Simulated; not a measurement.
All numbers below come from an electronic-structure code, DFT PBE, scalar-relativistic, plane waves, PAW. Settings: cutoff 420 eV, Γ-centred meshes spaced at most about 0.3 Å⁻¹ (2π included), Gaussian smearing. No spin polarisation.

These are static total energies at zero pressure.

Two relaxed structures of HfSn3O8:

A. Space group Cm (No. 8), monoclinic, a = 11.326 Å, b = 4.021 Å, c = 8.045 Å, β = 110.9°. Hf has 6 O at 2.07–2.15 Å and 4 Sn at 3.32–3.36 Å; around Sn on its first site lie 6 O at 2.07–2.13 Å, 3 Sn at 3.32 Å and 1 Hf at 3.36 Å; around Sn on its second site lie 6 O at 2.07–2.11 Å, 1 Sn at 3.28 Å and 3 Hf at 3.32 Å; Sn on its third site has 6 O at 2.08–2.12 Å; O on its first site is surrounded by 2 Hf at 2.08 Å and 1 Sn at 2.11 Å; 7 more sites not described.

B. Space group I4/mmm (No. 139), tetragonal, a = 5.135 Å, c = 10.270 Å. Hf has 8 O at 2.22 Å; around Sn on a site of symmetry -4m2 lie 8 O at 2.23 Å; Sn on a site of symmetry 4/mmm has 8 O at 2.23 Å; around O lie 1 Hf at 2.22 Å, 3 Sn at 2.23 Å and 6 O at 2.56–2.58 Å.

Problem. Which would you expect to be lower, and how large is the difference?

Solution. A is lower, by 185 meV/atom. A has Hf and Sn ordered on anatase sites, space group Cm (No. 8), 14.3 Å³/atom and a gap of 2.10 eV on its mesh; B has Hf and Sn ordered on fluorite sites, space group I4/mmm (No. 139), 11.3 Å³/atom and a gap of 0.75 eV. Counting O atoms around Hf and Sn (those within 1.25 times the shortest such distance or 1.15 times the sum of covalent radii, 1.27 where that leaves under three), A has Hf 6, Sn 6 and B has Hf 8, Sn 8. The lower one is the more open, so pressure narrows the difference. Origin: A, invented, then shaken at random and relaxed again; B, invented.

Spin–orbit coupling, which can matter for Hf, is left out. Kohn–Sham gaps at this level usually fall short of measured ones. Cells relaxed within their symmetry can be saddle points.
